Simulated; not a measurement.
# Nb3H: before and after

All numbers below come from DFT PBE, scalar-relativistic, plane waves, PAW. All cells share a 420 eV cutoff and Γ-centred k meshes spaced at most 0.3 Å⁻¹ (0.19 for metals, 2π included).

The start was the A15 type (Pm-3n, No. 223), relaxed within its symmetry. A cell of 8 atoms (1 times the primitive one) was then disturbed at random, relaxed without symmetry and relaxed once more on a fine mesh. For metals, differences of a few meV/atom aren't resolved.

Before:

Space group Pm-3n (No. 223). a = 4.995 Å, b = 4.995 Å, c = 4.995 Å, α = 90.00°, β = 90.00°, γ = 90.00°
```tsv
atom	site	symmetry	x	y	z
Nb	6c	-4m.2	0.0000	0.5000	0.2500
H	2a	m-3.	0.0000	0.0000	0.0000
```

After:

Space group C2/c (No. 15). a = 8.270 Å, b = 4.746 Å, c = 5.846 Å, α = 90.00°, β = 90.17°, γ = 90.00°
```tsv
atom	site	symmetry	x	y	z
Nb	8f	1	0.8281	0.5083	0.8345
Nb	4a	-1	0.0000	0.0000	0.0000
H	4e	2	0.0000	0.2608	0.7500
```

Task: Is this a distortion of the same structure or a reconstruction, and what lowers the energy?

Result: A reconstruction, from Pm-3n (No. 223) to C2/c (No. 15). Each Nb has on average 14 Nb contacts in place of 10, longer on average (2.95 → 3.11 Å); H–Nb bonds form, at 1.91 Å.

Task: What does it gain?

Result: 858 meV/atom, with the volume going from 15.58 to 14.34 Å³/atom. Against the elements the energy goes from 0.75 to -0.11 eV/atom.

Cost: 4 runs of about 13 core-minutes in all, on Intel Xeon 6975P-C (Granite Rapids) (shared hosts).